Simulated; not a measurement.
Method: DFT PBE, scalar-relativistic, plane waves, PAW. All cells share a 420 eV cutoff and Γ-centred k meshes spaced about 0.3 Å⁻¹ or finer (0.25 for metals, 2π included). No spin polarisation.

Relaxed structures of NaB4, with energies over the first row. Coordination counts B atoms around Na (those within 1.25 times the shortest such distance or 1.15 times the sum of covalent radii; a plus sign parts nearer from farther groups).

| # | form | sites | V (Å³/atom) | coordination | ΔE (meV/atom) |
| --- | --- | --- | --- | --- | --- |
| 1 | Pmmm | Na 1c; B 2k, 2t | 12.7 | Na 8+8 | 0 |
| 2 | I4/mmm | Na 2b; B 4e, 4d | 7.7 | Na 16 | 31 |

A further structure, relaxed alike:

```yaml
crystal:
  lattice:
    - [3.06764, -3.41369, 0.00000]
    - [3.06764, 3.41369, 0.00000]
    - [-3.06607, 0.00000, 4.98501]
  atoms:
    - { symbol: Na, position: [0.05428, 0.89109, 0.56900] }
    - { symbol: Na, position: [0.89109, 0.05428, 0.06900] }
    - { symbol: B, position: [0.71320, 0.42836, 0.77482] }
    - { symbol: B, position: [0.51763, 0.33814, 0.23546] }
    - { symbol: B, position: [0.44062, 0.49537, 0.49650] }
    - { symbol: B, position: [0.54427, 0.12910, 0.42477] }
    - { symbol: B, position: [0.49537, 0.44062, 0.99650] }
    - { symbol: B, position: [0.12910, 0.54427, 0.92477] }
    - { symbol: B, position: [0.33814, 0.51763, 0.73546] }
    - { symbol: B, position: [0.42836, 0.71320, 0.27482] }
```

**Question.** Where does it fall in the ranking, and at what energy?

**Answer.** It is the lowest, 124 meV/atom below row 1, with space group Cc (No. 9) and 10.4 Å³/atom. Counting B atoms around Na, this cell has Na 12 and row 1 has Na 8+8. This cell holds B–B bonds in all directions (shortest 1.60 Å); row 1 holds B–B nets (shortest 1.54 Å). Around Na lie 12 B at 2.52–2.99 Å; B on its first site has 5 B at 1.73–1.89 Å, 1 Na at 2.63 Å, 1 Na at 2.82 Å, 1 B at 2.82 Å and 1 B at 2.95 Å; B on its second site has 4 B at 1.60–1.77 Å, 1 Na at 2.52 Å, 1 B at 2.58 Å, 1 Na at 2.70 Å, 1 B at 2.82 Å, 1 Na at 2.85 Å and 1 B at 2.95 Å; B on its third site has 2 B at 1.60–1.62 Å, 3 B at 1.74–1.89 Å and 2 Na at 2.70–2.77 Å; 1 more site not described.

Even the lowest cell shown lies +0.18 eV/atom against the elements' standard structures at this level. With atoms moved at random, the further cell came back. Row 1 and row 2 had no clear such test and can be saddle points. Some types were kept out of the candidates beforehand, so the set may lack a known form.

Wall-clock times, where recorded: PBE cell relaxation (3 runs, 5 to 10 atoms), 38 s to 4.3 min each on one thread; PBE phonon run, 5.2 min on 3 threads. They ran on Arm Neoverse V1. Launch command of the longest: `dft run input.yaml --threads 3 --pin off --max-ram 7680MiB --backend cpu --events-out ev --progress --plain --runs-dir out`. Each time covers all that its run computed. The hosts were shared, and the program was a development build.
